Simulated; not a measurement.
MgSe (rocksalt): gap against strain (xy shear, engineering strain (angle))

MgSe (rocksalt), relaxed with r2SCAN, then strained (xy shear, engineering strain (angle); angles, axes as in the cell below) with the atoms relaxed again within the symmetry that is left. It is cubic, Fm-3m (No. 225); conventional cell a = 5.473 Å, 20.49 Å³ an atom. Mg has 6 Se at 2.74 Å; Se has 6 Mg at 2.74 Å. No spin polarisation and no zero-point or thermal motion.

```xyz
2
Lattice="0.0000 2.7363 2.7363 2.7363 0.0000 2.7363 2.7363 2.7363 0.0000" Properties=species:S:1:pos:R:3 pbc="T T T"
Mg    0.0000    0.0000    0.0000
Se    2.7363    2.7363    2.7363
```

Gaps are the least over each mesh (PBE 8×8×8, r2SCAN 8×8×8, HSE06 6×6×6 when unstrained) and the special points, which keep their unstrained names; stress is the change from the unstrained cell, compression positive.

| strain (%) | gap, PBE (eV) | gap, r2SCAN (eV) | gap, HSE06 (eV) | edges, HSE06 | xy stress, r2SCAN (GPa) | energy rise, r2SCAN (meV/atom) |
| --- | --- | --- | --- | --- | --- | --- |
| -5.72 | 1.436 | 2.085 | 2.267 | Γ → X | +2.79 | 10.2 |
| -5.49 | 1.455 | 2.105 | 2.287 | Γ → X | +2.68 | 9.4 |
| 0.0 | 1.805 | 2.477 | 2.656 | Γ → X | 0.00 | 0.0 |
| +1.98 | 1.699 | 2.366 | 2.545 | Γ → X | -0.96 | 1.2 |
| +4.0 | 1.567 | 2.225 | 2.405 | Γ → X | -1.95 | 5.0 |

**Question.** Estimate the row for a strain of -4.03 %.

**Answer.**

| strain (%) | gap, PBE (eV) | gap, r2SCAN (eV) | gap, HSE06 (eV) | edges, HSE06 | xy stress, r2SCAN (GPa) | energy rise, r2SCAN (meV/atom) |
| --- | --- | --- | --- | --- | --- | --- |
| -4.03 | 1.565 | 2.223 | 2.403 | Γ → X | +1.96 | 5.0 |

Spin-orbit coupling is left out.

The meshes of the hybrids are coarse, so their gaps aren't converged to the digits shown.

Wall times with 2 atoms in the input: PBE single point (6 runs), 0.98 to 2.7 s each; r2SCAN single point (6 runs), 2.1 to 5.4 s each; HSE06 single point (6 runs), 24 to 80 s each. They ran on 2 to 4 threads of Arm Neoverse V1 (where recorded). Each time covers all that its run computed. Some hosts were shared, and the program was a development build.
